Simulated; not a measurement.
Level of theory: DFT PBE, scalar-relativistic, plane waves, PAW, and for the lanthanide a 4f-in-core norm-conserving potential. All cells share a 660 eV cutoff and Γ-centred k meshes spaced about 0.3 Å⁻¹ or finer (0.25 for metals, 2π included). No spin polarisation.

Temperature and zero-point effects are left out.

Two relaxed structures of Nd2CdC2:

1.

```xyz
5
Lattice="4.1632 0.0000 0.0000 0.0000 4.1632 0.0000 0.0000 0.0000 6.4248" Properties=species:S:1:pos:R:3 pbc="T T T"
Nd    2.0816    2.0816    0.0000
Nd    0.0000    0.0000    3.2124
Cd    0.0000    0.0000    0.0000
C     2.0816    2.0816    2.5633
C     2.0816    2.0816    3.8615
```

2.

```xyz
5
Lattice="-1.9051 1.9051 6.8036 1.9051 -1.9051 6.8036 1.9051 1.9051 -6.8036" Properties=species:S:1:pos:R:3 pbc="T T T"
Nd    0.0000    0.0000    2.1607
Nd    0.0000    0.0000   11.4464
Cd    0.0000    0.0000    6.8036
C     0.0000    0.0000    8.9822
C     0.0000    0.0000    4.6249
```

Question: Which is lower in energy, and by how much?

Answer: Cell 1 is lower, by 49 meV/atom. Cell 1 has space group P4/mmm (No. 123), 22.3 Å³/atom and no gap on its mesh; cell 2 has space group I4/mmm (No. 139), 19.8 Å³/atom and no gap. Counting C atoms around Cd and Nd (those within 1.25 times the shortest such distance or 1.15 times the sum of covalent radii, 1.27 where that leaves under three; a plus sign parts nearer from farther groups; the shortest distance is added where it exceeds 1.18 times the sum of covalent radii; a slash parts the counts of unlike sites), cell 1 has Nd 2/8, Cd 8+8 from 3.9 Å and cell 2 has Nd 1+4, Cd 2. Cell 1 holds C–C pairs (shortest 1.30 Å); in cell 2 the shortest C–C distance is 3.64 Å. The lower one is the more open, so pressure narrows the difference. Even the lower one lies +0.04 eV/atom against the reference forms of the elements (uncorrected), so neither is stable at this level. Both come from trial cells of a structure search, whose lowest cell (P2_1, 19.9 Å³/atom) lies 136 meV/atom below the lower of the two.

Cells relaxed within their symmetry can be saddle points. Some candidate types were left out of the draw beforehand, so a known form may be missing.

The lanthanide is trivalent by construction, without f bands, f moments or other valences.

Run times: 3 of the runs behind this (PBE cell relaxation; inputs of 5 to 10 atoms) took 4.5 to 11 min of wall time each, on 1 to 4 threads of Arm Neoverse V2. Launch command of the longest: `dft run input.yaml --threads 1 --pin off --max-ram 2816MiB --backend cpu --events-out ev --progress --plain --runs-dir out`. The hosts were shared, so the times are rough. The program was a development build.
